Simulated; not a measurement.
## Structures of YSb2: which is lowest?

Plane-wave DFT with scalar-relativistic PAW potentials, cutoff 420 eV, Γ-centred meshes chosen by cell and gap, Gaussian smearing with energies taken to zero width. Every cell was relaxed (cell and atoms) in a run of its own, within the symmetry of its start. Functional: PBE.

Relaxed structures (starts from databases or built by putting these elements on another compound's sites):
A. R3m, 3 atoms in the computed cell, a = 3.518 Å, c = 24.927 Å; sites (symmetry × multiplicity) Y 3m × 3, Sb 3m × 3 + 3m × 3; start: built
B. I4/mmm, 3 atoms in the computed cell, a = 5.686 Å, c = 6.027 Å; sites (symmetry × multiplicity) Y 4/mmm × 2, Sb -4m2 × 4; start: built

Task: Rank them by energy. Could pressure change the order?

Result:
```tsv
structure	group	E − E(lowest) (meV/atom)	V (Å³/atom)	gap on mesh (eV)
B	I4/mmm	0.0	32.47	0.00
A	R3m	268	29.69	0.00
```

B is lowest, 268 meV/atom under A. A is denser by 2.78 Å³/atom, so pressure favours it: ΔE/ΔV, with ΔE in eV and 1 eV/Å³ = 160.2 GPa, gives about 15 GPa for equal enthalpy if both cells were rigid; at such pressures compression changes ΔV much, so this is a scale only. Other structures may lie lower than all of these, and vibrations aren't counted.

Spin-orbit coupling is left out, which matters for the bands of heavy elements.

Run times: of two timed runs behind this (PBE cell relaxation; inputs of 3 atoms), the shorter took 8.8 min of wall time and the longer 15 min, on one thread of Arm Neoverse N1. Launch command: `dft run input.yaml --threads 1 --pin off --max-ram 2560MiB --backend cpu --events-out ev --progress --plain --runs-dir out`. The hosts were shared, and the program was a development build.
